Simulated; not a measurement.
## Two states of EuCl$_{2}$

```
Eu Cl
1.0
     3.43628    3.43628    0.00000
    -3.43628    3.43628    0.00000
     0.00000    0.00000    6.87256
Eu Cl
2 4
Direct
  0.00000 0.00000 0.00000
  0.50000 0.50000 0.50000
  0.50000 0.00000 0.25000
  0.00000 0.50000 0.75000
  0.50000 0.00000 0.75000
  0.00000 0.50000 0.25000
```

The numbers come from plane-wave PAW DFT: r2SCAN, 500 eV, 5×5×4 Γ-centred k points, fermi-dirac occupations (width 0.0253 eV). Nothing was relaxed.

State A: Eu1 up, Eu2 down (collinear spin). State B: Eu1 up, Eu2 up (collinear spin).

**Question.** Compare the two self-consistent states.

**Answer.** They are level within 1 meV an atom.

```csv
state,free energy (meV/atom),largest moment in a small sphere (μB),net moment (μB/cell),gap on mesh (eV),pressure (GPa),largest force (eV/Å)
A,0.8,6.90,0.00,1.50,1.3,0.00
B,0.0,6.90,14.00,1.33,1.3,0.00
```

Origin: a known structure type with other elements, at an estimated volume, so it need not be a known compound. Caveats: an odd or shifted mesh can miss the band edges, so this level's true gap may be smaller; f shells without a U or exact exchange are poorly placed.

Timing: of two timed runs behind this (inputs of 6 atoms), the shorter took 39 s of wall time and the longer 49 s, on one thread (processor not recorded). The program was a development build.
